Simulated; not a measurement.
Theory: DFT PBE, scalar-relativistic, plane waves, PAW. All cells share a 420 eV cutoff and Γ-centred k meshes spaced about 0.3 Å⁻¹ or finer (0.25 for metals, 2π included). No spin polarisation.

These are static total energies at zero pressure.

Two forms of KRb were relaxed alike.

A.

```yaml
crystal:
  lattice:
    - [2.44842, 1.41360, 7.95236]
    - [-2.44842, 1.41360, 7.95236]
    - [0.00000, -2.82720, 7.95236]
  atoms:
    - { symbol: K, position: [0.50000, 0.50000, 0.50000] }
    - { symbol: Rb, position: [0.00000, 0.00000, 0.00000] }
```

B.

```yaml
crystal:
  lattice:
    - [2.84909, -3.82183, 0.00000]
    - [2.84909, 3.82183, 0.00000]
    - [0.00000, 0.00000, 7.54553]
  atoms:
    - { symbol: K, position: [0.50000, 0.50000, 0.00000] }
    - { symbol: Rb, position: [0.00000, 0.00000, 0.50000] }
```

Question: Which would you expect to be lower, and how large is the difference?

Answer: They are level within the accuracy (2 meV/atom apart, with A the lower in these runs). A has the CuPt (L1_1) type, space group R-3m (No. 166), 82.6 Å³/atom and no gap on its mesh; B has K and Rb ordered on bcc sites, space group Cmmm (No. 65), 82.2 Å³/atom and no gap. Counting all near atoms (those within 1.25 times the shortest distance at each site; a plus sign parts nearer from farther groups), A has K 12, Rb 12 and B has K 8+6, Rb 8+6. Both come from trial cells of a structure search.

The k mesh leaves some 4 meV/atom of noise in the energy of each metallic cell. With atoms moved at random, A came back. B had no clear such test and can be a saddle point.

Of two of the runs behind this (PBE cell relaxation; inputs of 2 atoms), the shorter needed 45 s of wall time and the longer 48 s, on one thread of Intel Xeon Platinum 8488C (Sapphire Rapids). Launch command: `dft run input.yaml --threads 1 --pin off --max-ram 2560MiB --backend cpu --events-out ev --progress --plain --runs-dir out`. The hosts were shared, and the program was a development build.
